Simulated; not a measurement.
# Photoemission of C(111) with OH on 25 % of the top atoms and H on the rest, part 2 of 3

What would XPS and angle-resolved spectra of C(111) with OH on 25 % of the top atoms and H on the rest look like?

DFT, PBE, plane-wave PAW, default files, scalar-relativistic.

So far: The structure; Relaxation.

## 3. Layer-resolved bands, DOS and potential

The main run: bands along the zone's path, each state's share in the top and middle regions, the DOS and the planar potential. The cell holds 4 small cells, so the bands are unfolded.

The input, input.yaml:

```yaml
crystal:
  lattice:
    - [5.044499777, 0.0, 0.0]
    - [2.5222498885, 4.3686649563, 0.0]
    - [0.0, 0.0, 21.5136689229]
  atoms:
    - { symbol: H, position: [0.099089701, 0.0858608888, 0.675960903] }
    - { symbol: O, position: [-0.0110138936, -0.0106774813, 0.6594405278] }
    - { symbol: H, position: [0.5057093779, -0.00034914, 0.6428514475] }
    - { symbol: H, position: [-0.0003982235, 0.505081658, 0.6428402941] }
    - { symbol: H, position: [0.4995161858, 0.4988797166, 0.6428365373] }
    - { symbol: C, position: [-0.0005200913, -0.0006573299, 0.5925380167] }
    - { symbol: C, position: [0.4995577736, 0.0003454036, 0.5915044946] }
    - { symbol: C, position: [0.0004023613, 0.499432968, 0.591511149] }
    - { symbol: C, position: [0.4997965032, 0.4996031908, 0.5916480933] }
    - { symbol: C, position: [0.832714759, 0.3336677985, 0.5689058635] }
    - { symbol: C, position: [0.3333672003, 0.3333156628, 0.5686387605] }
    - { symbol: C, position: [0.8330378352, 0.8328763286, 0.5688367944] }
    - { symbol: C, position: [0.3337774216, 0.8325722786, 0.5689268432] }
    - { symbol: C, position: [0.833695013, 0.3326624044, 0.4967335292] }
    - { symbol: C, position: [0.3333094906, 0.3332601371, 0.4966212577] }
    - { symbol: C, position: [0.8336656282, 0.8336349526, 0.4967066169] }
    - { symbol: C, position: [0.3327069336, 0.8336579448, 0.4967405151] }
    - { symbol: C, position: [0.1666610308, 0.1666333372, 0.4727237103] }
    - { symbol: C, position: [0.666662485, 0.166698078, 0.4727288167] }
    - { symbol: C, position: [0.1667293582, 0.666630228, 0.4727328462] }
    - { symbol: C, position: [0.6666710739, 0.6666367208, 0.4728947007] }
    - { symbol: C, position: [0.166666667, 0.166666667, 0.400901033] }
    - { symbol: C, position: [0.666666667, 0.166666667, 0.400901033] }
    - { symbol: C, position: [0.166666667, 0.666666667, 0.400901033] }
    - { symbol: C, position: [0.666666667, 0.666666667, 0.400901033] }
    - { symbol: C, position: [0.0, 0.0, 0.376969639] }
    - { symbol: C, position: [0.5, 0.0, 0.376969639] }
    - { symbol: C, position: [0.0, 0.5, 0.376969639] }
    - { symbol: C, position: [0.5, 0.5, 0.376969639] }
    - { symbol: H, position: [0.0, 0.0, 0.325374534] }
    - { symbol: H, position: [0.5, 0.0, 0.325374534] }
    - { symbol: H, position: [0.0, 0.5, 0.325374534] }
    - { symbol: H, position: [0.5, 0.5, 0.325374534] }
kpoints:
  mp_grid: { grid: [6, 6, 1] }
scf:
  occupations: { method: fermi_dirac, width: 0.02 }
  n_extra_bands: 23
hamiltonian:
  xc: pbe
  pseudopotentials: { kind: paw }
output:
  forces: true
  write_potential: true
  volumetric_format: []
  dos:
    projected:
      site_lists:
        adsorbate: [1, 0, 2, 3, 4]
        layer_1: [5, 6, 7, 8]
        layer_2: [9, 10, 11, 12]
        layer_3: [13, 14, 15, 16]
        middle: [17, 18, 19, 20]
        other_layers: [21, 22, 23, 24, 25, 26, 27, 28, 29, 30, 31, 32]
    de: 0.05
    e_range: [-30, 12]
    method: { smearing: { sigma: 0.12, scheme: gaussian } }
  eigenstates:
    kpoints:
      - [0.33333333, -0.33333333, 0.0]
      - [0.25, -0.375, 0.0]
      - [0.16666667, -0.41666667, 0.0]
      - [0.08333333, -0.45833333, 0.0]
      - [0.0, 0.5, 0.0]
      - [-0.08333333, 0.45833333, 0.0]
      # [... 29 more points ...]
      - [0.25, 0.5, 0.0]
      - [0.29166667, -0.41666667, 0.0]
    e_range: [-8.0, 6.0]
    unfold:
      supercell_matrix: [[2, 0, 0], [0, 2, 0], [0, 0, 1]]
      layers:
        axis: 3
        edges: [0.139446, 0.429026, 0.429126, 0.571322, 0.571422, 0.861887]
efield:
  axis: 3
  dipole_correction: true
```

The run is started by

```
> dft run input.yaml --threads 4 --pin off --max-ram 11264MiB --backend cpu --events-out ev --progress --plain --runs-dir out
```

Numbers of over 12 decimals in the logs are rounded to 6 here.

What it wrote:

```text
[...]
Crystal: 33 atoms, lattice volume = 474.112 Å³
Basis set: ecut = 420 eV, 9317 PW (Γ), exchange–correlation on 72×72×288 points (8 copies of the dense FFT grid, shifted against one another)
Bands: 78, of which v1, the nominal top of the filled ones, is band 55 counted from 1 (54 counted from 0)
Symmetry: 1 space group operations
[...]
k-points: 20 of 36 (time reversal used)
[...]
SCF iter   1: F=—  HF=-6715.460557 eV  |F-HF|=—  |Δ(HF+E_count)|=         —  Δρ=3.24e-3  dr2=1.70e-1  ethr=1.77e-3  p=0.024 e·Å  D=8.99e-3 V/Å  ΔV_dip=-0.19 eV  dr2_dipole=2.73e-2  V_vac-E_F(+/−)=2.90/3.09 eV  ⟨swp⟩=15.3  Hψ=12452  notcnv=0  defer=181
[...]
SCF iter   8: F=-6715.431138 eV  HF=-6715.431138 eV  |F-HF|=7.83e-9  |Δ(HF+E_count)|=   1.41e-7  Δρ=2.85e-6  dr2=3.11e-8  ethr=9.09e-11  p=-0.064 e·Å  D=-2.43e-2 V/Å  ΔV_dip=0.52 eV  dr2_dipole=1.13e-9  V_vac-E_F(+/−)=2.77/2.24 eV  ⟨swp⟩=31.9  Hψ=18307  notcnv=0
SCF 1 converged in 8 iterations: F = -6715.431138 eV  dr2 = 3.11e-8
[...]
NSCF: frozen V_eff on 37 k-points
efield: sawtooth ramp at fractional position 0.9507 (kept from the solve that this one continues, or follows in the run), width 0.1000; the density the first Hamiltonian is built on has a dipole p = -0.064 e·Å; the dipole correction subtracts the counter field D = -2.43e-2 V/Å, which shifts the + side's vacuum level by +0.52 eV against the − side's; the planar-averaged density in the ramp window peaks in size at 3.3e-6 e/Å³
[...]
SCF converged after 8 iterations
Free energy (F): -6715.431138 eV
[...]
Internal energy: -6715.431138 eV  (E = F + TS)
E sigma→0 (E₀):  -6715.431138 eV
Fermi energy:    2.766993 eV
Dipole field:    D = -0.024352 V/Å  (p = -0.063805 e·Å, saw-weighted, corrected)
Work function:   Φ+ = 2.7667 eV   Φ− = 2.2428 eV
[...]
--- Forces (eV/Å), atoms counted from 1 ---
  atom   1  H     -0.00011563     0.00335496     0.00486490
  atom   2  O      0.00039972     0.00011903    -0.00304420
  atom   3  H     -0.00160603     0.00083589     0.00295775
  atom   4  H      0.00027079    -0.00070563     0.00238778
  atom   5  H      0.00112952     0.00017874     0.00300169
  atom   6  C     -0.00040297    -0.00006681    -0.00246655
  atom   7  C      0.00018917     0.00013929    -0.00050563
  atom   8  C      0.00006146    -0.00051584     0.00019912
  atom   9  C      0.00002319     0.00012291    -0.00107122
  atom  10  C     -0.00060233     0.00020576    -0.00138456
  atom  11  C      0.00030250    -0.00001201    -0.00010478
  atom  12  C     -0.00189915    -0.00072578    -0.00078543
  atom  13  C     -0.00001618    -0.00039806    -0.00095851
  atom  14  C     -0.00041619     0.00039301    -0.00071619
  atom  15  C      0.00031386     0.00009272    -0.00110220
  atom  16  C      0.00064447     0.00021968    -0.00042295
  atom  17  C     -0.00019901    -0.00031398    -0.00117093
  atom  18  C      0.00011083    -0.00029471    -0.00031701
  atom  19  C     -0.00011034    -0.00017719     0.00007146
  atom  20  C     -0.00002303    -0.00008779     0.00010752
  atom  21  C     -0.00002427    -0.00009023     0.00022178
  atom  22  C     -0.01115090    -0.00833547    -0.90663137
  atom  23  C      0.00981090    -0.00682539    -0.90578906
  atom  24  C      0.00063889     0.01124426    -0.90439939
  atom  25  C      0.00161312     0.00131502    -0.84098372
  atom  26  C      0.00068998     0.00048561     0.76379592
  atom  27  C     -0.00054877     0.00106264     0.78078821
  atom  28  C      0.00057809    -0.00103025     0.78195726
  atom  29  C      0.00001288    -0.00008662     0.78340610
  atom  30  H     -0.00042303    -0.00035865     0.11095979
  atom  31  H      0.00029708    -0.00115395     0.11227188
  atom  32  H     -0.00076335     0.00074719     0.11241126
  atom  33  H      0.00121716     0.00066203     0.11279804
  max |Σ_I F_I| component: 3.47e-4 eV/Å
--- Band table (eV; the first three rows and the last of 20) ---
  k-point 0: bands = [... 51 lower, 0.2533, 0.3219, 1.3044, 1.3325, 4.1971, 4.4714, 5.5715, 6.3299, ... 19 higher]
  k-point 1: bands = [... 51 lower, -0.1715, -0.0314, 0.6253, 1.0533, 4.3691, 4.6328, 5.7611, 6.4889, ... 19 higher]
  k-point 2: bands = [... 51 lower, -0.8660, -0.6757, -0.2246, 0.4045, 4.8597, 5.0879, 6.3041, 6.3985, ... 19 higher]
  k-point 19: bands = [... 51 lower, -0.7145, -0.6268, -0.3705, -0.2014, 5.5976, 5.6148, 5.7175, 6.4067, ... 19 higher]
```

It took 96 s on 4 threads of Arm Neoverse V2, shared host; peak memory 1.9 GiB.

This step gave:

| Item | Value |
| --- | --- |
| gap on the k-mesh | 2.865 eV |
| zero of energy | valence-band maximum |
| share of occupied states in no projected shell | 0.004 of the occupied states in the window |
| upper vacuum level less the lowest empty level (Kohn–Sham affinity) | 1.336 eV |

A(k,E), total over k along the path and E. Zero: valence-band maximum.

Ten even steps from '0' (0.01 eV⁻¹) to '9' (3.42 eV⁻¹), each cell a mean:
```
334312666669997434654543311333
000231143455554455424543443100
000023234421112445443235310010
000002302333333342243210000000
000000241134334202410000000000
000000015411111254100000000000
000000000365556510000000000000
000000000001220000000000000000
000000000000000000000000000000
000000000000000000000000000000
000000000000000000000000000000
000000000003751000000000000000
000000000155235300000000000000
000000013546885332000000000000
000001333587867855410000000000
000013225656466543464211100000
000221054451013553324655410000
002201544420001345233233453100
233336665400000344632333223432
864234446433333345456432332358
433354233100110032212566554344
222332431000000003222221336622
```
Columns: k along the path (Å⁻¹) from 0 to 3.93; rows upwards: E (eV) from -6.27 to 7.13.

A(k,E), top over k along the path and E. Zero: valence-band maximum.

Ten even steps from '_' (0.00 eV⁻¹) to '@' (0.98 eV⁻¹), each cell a mean:
```
::::::------==++++++++####%%**==--==++==****====--........::
________::::..::====++******++======::--==--::::::::::..____
..______..--**======::......::====--==**--..::--::......::::
__________..........--======--::::==++--::....______________
..........::--##==__..........__..--::____________________..
______________..**@@::..____..**%%==....____________________
__________________..%%@@@@@@@@++____________________________
______________________......________________________________
____________________________________________________________
____________________________________________________________
____________________________________________________________
______________________::==--________________________________
____________________----::::--::____________________________
______________..::--==##@@@@++::::..________________________
..__........::::--==%%**++==##%%======::..________________..
::::....::--::--==**==++====++==++==--++==--::::::::..::::::
____..::::..__--====--..__..::========::--======--::....____
....::......======--::......::------::==--::::::--==--......
--==--====******====....____..::++==++==--======--::--====--
++====----======**====------======++====**++----==--::--==++
----::::--==------..............::::::::::==****++**==::----
--::..----------..________________::::::::::::..::--**++----
```
Columns: k along the path (Å⁻¹) from 0 to 3.93; rows upwards: E (eV) from -6.27 to 7.13.

A(k,E), middle over k along the path and E. Zero: valence-band maximum.

Ten even steps from '0' (0.00 eV⁻¹) to '9' (1.54 eV⁻¹), each cell a mean:
```
222101345459996211222211211222
000000001232322222112333442000
000000000000000112331246400000
000000000000000000013210000000
000000000000000000000000000000
000000000000000000000000000000
000000000000000000000000000000
000000000000000000000000000000
000000000000000000000000000000
000000000000000000000000000000
000000000000000000000000000000
000000000003751000000000000000
000000000155236310000000000000
000000013544544342000000000000
000000332566975655510000000000
000013124548687432464211000000
000220044362014651124665410000
002200433420002346111123453100
132225554500000334731111123331
853234335322222233356321111248
332343133100000031212566422243
111221232000000003121222345411
```
Columns: k along the path (Å⁻¹) from 0 to 3.93; rows upwards: E (eV) from -6.27 to 7.13.

A(k,E), bottom over k along the path and E. Zero: valence-band maximum.

Ten even steps from '0' (0.00 eV⁻¹) to '9' (1.34 eV⁻¹), each cell a mean:
```
555401344435664223444544312455
000450022233333223214654443100
000035011111111222234223200000
000004701111221110163200000000
000000261011111103720000000000
000000038300000166000000000000
000000001686457820000000000000
000000000013541000000000000000
000000000000000000000000000000
000000000000000000000000000000
000000000000000000000000000000
000000000003641000000000000000
000000000144234300000000000000
000000012447995331000000000000
000000223586557844310000000000
000012124633234443343100000000
000120044320001343323544210000
002100433310000223133223443100
122235554200000143432444223321
864234344322223334334322332358
333343232000000012211344454244
112432420000000002222221126621
```
Columns: k along the path (Å⁻¹) from 0 to 3.93; rows upwards: E (eV) from -6.27 to 7.13.

Peaks of A(k,E) at the labelled points: for each region the eleven nearest the zero at most, each over 6 % of that point's highest, less those above the energy where the solved bands run out; weight and spread sum the levels within three half widths or 0.3 eV, so near peaks share levels. Peaks of the spectral function, the first 40 of 118 rows:

| point | weight on | E (eV) | A (1/eV) | weight near the peak | rms spread of levels (eV) |
| --- | --- | --- | --- | --- | --- |
| K | total | -6.19 | 0.778 | 0.261 | 0.102 |
| K | total | -5.77 | 1.142 | 0.328 | 0.077 |
| K | total | -5.41 | 2.062 | 0.51 | 0 |
| K | total | -4.93 | 5.229 | 2.084 | 0.078 |
| K | total | -4.59 | 2.192 | 0.924 | 0.169 |
| K | total | -4.37 | 1.341 | 0.813 | 0.15 |
| K | total | -3.57 | 0.36 | 0.089 | 0.057 |
| K | total | -2.43 | 0.655 | 0.197 | 0 |
| K | total | 4.51 | 0.373 | 0.113 | 0 |
| K | total | 5.41 | 0.321 | 0.082 | 0 |
| K | total | 5.71 | 0.5 | 0.143 | 0 |
| K | top | -5.41 | 0.609 | 0.163 | 0 |
| K | top | -4.91 | 0.669 | 0.241 | 0.082 |
| K | top | -4.59 | 0.654 | 0.294 | 0.144 |
| K | top | -4.37 | 0.575 | 0.341 | 0.156 |
| K | top | -3.57 | 0.26 | 0.075 | 0.055 |
| K | top | -2.43 | 0.565 | 0.174 | 0 |
| K | top | -2.01 | 0.11 | 0.021 | 0.032 |
| K | top | -1.63 | 0.187 | 0.054 | 0.028 |
| K | top | 4.51 | 0.308 | 0.095 | 0 |
| K | top | 5.41 | 0.234 | 0.063 | 0 |
| K | top | 5.71 | 0.329 | 0.096 | 0 |
| K | middle | -6.19 | 0.237 | 0.079 | 0.104 |
| K | middle | -5.77 | 0.298 | 0.08 | 0.086 |
| K | middle | -5.39 | 0.718 | 0.168 | 0 |
| K | middle | -4.91 | 2.372 | 0.95 | 0.079 |
| K | middle | -4.59 | 0.878 | 0.307 | 0.151 |
| K | middle | 7.07 | 0.791 | 0.305 | 0.064 |
| K | bottom | -6.19 | 0.159 | 0.048 | 0.105 |
| K | bottom | -5.77 | 0.336 | 0.087 | 0.069 |
| K | bottom | -5.41 | 0.736 | 0.179 | 0 |
| K | bottom | -4.93 | 2.229 | 0.892 | 0.075 |
| K | bottom | -4.61 | 0.664 | 0.36 | 0.177 |
| K | bottom | 7.07 | 1.812 | 0.714 | 0.061 |
| Γ | total | -5.01 | 1.749 | 0.972 | 0.16 |
| Γ | total | -4.75 | 1.512 | 0.879 | 0.139 |
| Γ | total | -2.37 | 1.251 | 0.246 | 0 |
| Γ | total | -1.99 | 5.602 | 1.884 | 0.034 |
| Γ | total | -1.47 | 3.624 | 0.948 | 0 |
| Γ | total | -1.05 | 5.85 | 1.948 | 0.034 |

The DOS has structure finer than the step of the table below, so its rows give means over 2 eV, whole bins alone (the curve runs from -23.4 to 7.86 eV). Peaks (eV: height): total -4.8: 15.7, -4.4: 14.4, 7.2: 13.4, 7.6: 17.4; C 2p -6.0: 10.2, -4.8: 12.8, -4.4: 11.1, -2.8: 9.20; C 2s -15.9: 3.40, -15.5: 4.74, -14.6: 6.12, -13.5: 3.53; H 1s -4.4: 1.78, 4.2: 1.45, 5.8: 1.44, 7.6: 1.43; O 2p -8.7: 0.918, -8.2: 0.523, -4.5: 0.941, -2.4: 1.57.

The DOS by E, zero at the valence-band maximum; means over each step; values in states/eV/cell:

| E (eV) | total | C 2p | C 2s | H 1s | O 2p | O 2s |
| --- | --- | --- | --- | --- | --- | --- |
| -22 | 1.000 | 0.110 | 0.154 | 0.115 | 0.0314 | 0.583 |
| -20 | 0.905 | 0.224 | 0.632 | 0.0197 | 0.00111 | 0.0208 |
| -18 | 2.36 | 0.812 | 1.43 | 0.0669 | 0.00446 | 0.0304 |
| -16 | 3.63 | 1.32 | 2.13 | 0.114 | 0.0139 | 0.0288 |
| -14 | 4.04 | 1.60 | 2.23 | 0.142 | 0.0300 | 0.0171 |
| -12 | 4.04 | 2.31 | 1.41 | 0.206 | 0.0737 | 0.0104 |
| -10 | 5.06 | 3.12 | 1.45 | 0.268 | 0.178 | 0.00751 |
| -8 | 7.11 | 5.21 | 0.906 | 0.571 | 0.350 | 0.0200 |
| -6 | 8.88 | 7.20 | 0.586 | 0.602 | 0.408 | 0.0458 |
| -4 | 10.8 | 8.86 | 0.392 | 0.818 | 0.666 | 0.0507 |
| -2 | 6.46 | 5.29 | 0.125 | 0.341 | 0.677 | 0.00429 |
| 0 | 0.691 | 0.661 | 0.0112 | 0.00490 | 0.0103 | 2.1e-4 |
| 2 | 0.0900 | 0.0106 | 0.00322 | 0.0201 | 2.3e-4 | 2.7e-4 |
| 4 | 2.91 | 0.352 | 0.187 | 0.706 | 0.0457 | 0.0513 |
| 6 | 9.02 | 2.71 | 1.31 | 0.858 | 0.0918 | 0.0426 |

Sums over each group's atoms; a table of it gives point samples, which can step over narrow peaks. Table of DOS of the group by E, zero at the valence-band maximum; 7 of 14 lines; values in states/eV:

| E (eV) | other layers: C 2p | layer 1: C 2p | layer 2: C 2p | middle: C 2p | layer 3: C 2p | adsorbate: O 2p | other layers: C 2s |
| --- | --- | --- | --- | --- | --- | --- | --- |
| -22 | 0 | 1.2e-4 | 4.4e-5 | 5.4e-6 | 9.1e-6 | 5.9e-5 | 3.4e-6 |
| -20 | 0.0708 | 0.0450 | 0.0381 | 0.0364 | 0.0378 | 0.00148 | 0.203 |
| -18 | 0.0585 | 0.0344 | 0.0287 | 0.0585 | 0.0563 | 0.00151 | 0.178 |
| -16 | 0.565 | 0.261 | 0.336 | 0.386 | 0.396 | 0.0140 | 0.870 |
| -14 | 0.192 | 0.0769 | 0.113 | 0.123 | 0.144 | 0.0109 | 0.307 |
| -12 | 0.528 | 0.329 | 0.311 | 0.177 | 0.176 | 0.0358 | 0.374 |
| -10 | 1.73 | 0.896 | 0.750 | 0.825 | 0.773 | 0.144 | 1.03 |
| -8 | 2.23 | 1.34 | 0.814 | 0.955 | 0.981 | 0.246 | 0.371 |
| -6 | 3.54 | 1.72 | 1.61 | 1.51 | 1.54 | 0.327 | 0.265 |
| -4 | 2.85 | 1.47 | 1.44 | 1.50 | 1.42 | 0.609 | 0.108 |
| -2 | 1.73 | 0.753 | 1.14 | 0.895 | 0.922 | 1.00 | 0.0409 |
| 0 | 0.158 | 0.0716 | 0.0390 | 0.0934 | 0.101 | 0.00299 | 0 |
| 2 | 0 | 0 | 0 | 0 | 0 | 0 | 0 |
| 4 | 0.264 | 0.0852 | 0.0150 | 0.0442 | 0.0241 | 0.0435 | 0.154 |
| 6 | 0.639 | 0.552 | 0.352 | 0.418 | 0.430 | 0.120 | 0.449 |

Simulated valence spectra by photon energy, shown to 13 eV, since a deeper line would dwarf them at some energies; the 100 % can be that line's tail at the edge; this run's widths, added to any smearing of the DOS itself: Gaussian 0.6 eV, Lorentzian 0.2 eV plus 0.03 an eV of depth. Intensity against binding energy, zero at the valence-band maximum; values in % of the maximum within 13 eV:

| binding energy (eV) | 21.2 eV | 40.8 eV | 1486.7 eV | 5414.7 eV |
| --- | --- | --- | --- | --- |
| -1.0 | 1.42 | 1.53 | 1.10 | 1.00 |
| -0.5 | 2.40 | 2.45 | 1.35 | 1.18 |
| 0.0 | 6.32 | 5.97 | 2.06 | 1.59 |
| 0.5 | 12.6 | 11.9 | 3.91 | 2.97 |
| 1.0 | 23.3 | 22.7 | 6.85 | 4.94 |
| 1.5 | 42.0 | 43.5 | 12.3 | 8.27 |
| 2.0 | 57.4 | 65.4 | 18.1 | 11.3 |
| 2.5 | 69.2 | 77.8 | 23.2 | 15.3 |
| 3.0 | 73.6 | 76.1 | 24.7 | 17.9 |
| 3.5 | 73.9 | 75.4 | 30.6 | 24.6 |
| 4.0 | 85.0 | 86.4 | 41.3 | 35.0 |
| 4.5 | 99.4 | 99.5 | 54.0 | 47.2 |
| 5.0 | 92.0 | 92.0 | 54.5 | 48.4 |
| 5.5 | 78.3 | 77.9 | 49.5 | 44.6 |
| 6.0 | 77.9 | 76.3 | 52.4 | 47.9 |
| 6.5 | 63.1 | 62.8 | 48.5 | 45.0 |
| 7.0 | 58.4 | 57.9 | 53.1 | 50.3 |
| 7.5 | 60.9 | 60.4 | 59.9 | 57.1 |
| 8.0 | 58.7 | 60.1 | 64.8 | 62.0 |
| 8.5 | 46.9 | 52.0 | 60.1 | 57.5 |
| 9.0 | 34.5 | 41.0 | 58.1 | 56.2 |
| 9.5 | 26.1 | 30.7 | 56.1 | 55.5 |
| 10.0 | 31.5 | 36.6 | 80.3 | 80.2 |
| 10.5 | 35.9 | 43.2 | 96.7 | 96.6 |
| 11.0 | 29.3 | 43.1 | 99.5 | 99.5 |
| 11.5 | - | 37.4 | 92.5 | 92.9 |
| 12.0 | - | 28.5 | 77.5 | 78.0 |
| 12.5 | - | 22.8 | 75.3 | 76.2 |

Maxima picked by a test of local sharpness, so broad peaks and shoulders can be missing; peaks within 0.45 eV of a curve's cut are left out. Valence peaks, by row:

| photon energy (eV) | binding energy (eV) | height (% of the maximum within 13 eV) | main shell | its share (%) |
| --- | --- | --- | --- | --- |
| 21.2 | 10.47 | 36 | C 2p | 78.74 |
| 21.2 | 7.566 | 60.93 | C 2p | 84.35 |
| 21.2 | 5.866 | 79 | C 2p | 86.98 |
| 21.2 | 4.616 | 100 | C 2p | 82.14 |
| 40.8 | 21.57 | 12.83 | O 2s | 50.56 |
| 40.8 | 15.67 | 26.15 | C 2s | 51.52 |
| 40.8 | 14.57 | 28.5 | C 2s | 49.67 |
| 40.8 | 10.77 | 43.99 | C 2p | 62.53 |
| 40.8 | 7.666 | 60.63 | C 2p | 73.77 |
| 40.8 | 4.566 | 100 | C 2p | 70.76 |
| 40.8 | 2.616 | 78.33 | C 2p | 64.99 |
| 1487 | 21.57 | 149.8 | O 2s | 88.5 |
| 1487 | 15.72 | 128.4 | C 2s | 94.12 |
| 1487 | 14.62 | 133.7 | C 2s | 95.24 |
| 1487 | 10.87 | 100 | C 2s | 93.29 |
| 1487 | 8.066 | 64.98 | C 2s | 83.64 |
| 1487 | 5.966 | 52.59 | C 2s | 68.18 |
| 1487 | 4.766 | 56.57 | C 2s | 57.18 |
| 5415 | 21.57 | 167.3 | O 2s | 89.94 |
| 5415 | 15.72 | 131.6 | C 2s | 94.39 |
| 5415 | 14.62 | 136.7 | C 2s | 95.72 |
| 5415 | 10.92 | 100 | C 2s | 95.86 |
| 5415 | 9.066 | 56.35 | C 2s | 93.74 |
| 5415 | 8.066 | 62.19 | C 2s | 89.86 |
| 5415 | 5.966 | 48.05 | C 2s | 76.7 |
| 5415 | 4.766 | 50.01 | C 2s | 66.46 |

[end of part 2 of 3]

[Logs are printed without paths, hosts, clocks, repeated set-up lines and the standing remarks that a program may print on its own settings, such as how far it seeks lower states.]

[Hosts, paths, dates, database ids (printed as entryN), source tags and the programs' standing remarks are cut or masked in the printed files.]

[Maps of the electrostatic potential energy from the program leave out the sawtooth potential of an applied field or a dipole correction, so their vacuum need not be flat; work functions include it.]
